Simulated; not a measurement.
# Formation energy of Th2Ge (antifluorite structure)

Method: PBEsol, scalar-relativistic; no spin polarisation; PAW, 420 eV, 8×8×8 k-mesh, Gaussian smearing of 0.05 eV; PAW files: the program's generated set soft_2.

The start was a prototype's sites filled with these elements, not a measured cell.

It takes space group Fm-3m (No. 225, cubic). The conventional cell has a = 7.021 Å, b = 7.021 Å, c = 7.021 Å, α = 90.00°, β = 90.00°, γ = 90.00°. Th (site symmetry -43m) has 4 Ge at 3.04 Å as nearest neighbours. Ge (site symmetry m-3m) is surrounded by 8 Th at 3.04 Å. (Neighbours are counted to 15 % beyond the shortest distance.)

The elements were computed in their standard states with the same datasets, cutoff and functional (metals past bismuth relaxed, though not below 94.5 % of their measured volumes, the rest of the way estimated from pressure and bulk modulus). Total energies depend on the potentials used, so only differences within one code and one set of settings carry meaning.

Energy of the relaxed cell (3 atoms, smearing extrapolated to zero): -30366.484 eV. Elements, in eV/atom: Th -13056.138, Ge -4253.497.

Task: What is the formation energy?

Result: [-30366.484 − (2 × -13056.138 + 1 × -4253.497)] / 3 = -0.24 eV/atom, or -23 kJ per mole of atoms.

The value is for 0 K, without zero-point energy. A negative value shows stability against the elements alone, not against other compounds or structures.

No spin–orbit coupling, a notable omission for heavy elements.

Cost: 5 of the runs behind this (PBEsol single point; inputs of 3 atoms) took 1.3 to 5.8 s of wall time each (median 1.4 s), on 4 threads of Arm Neoverse V1. Launch command: `dft run input.yaml --threads 4 --pin off --max-ram 4096MiB --backend cpu --events-out ev --progress --plain --runs-dir out`. The hosts were shared, and the program was a development build.
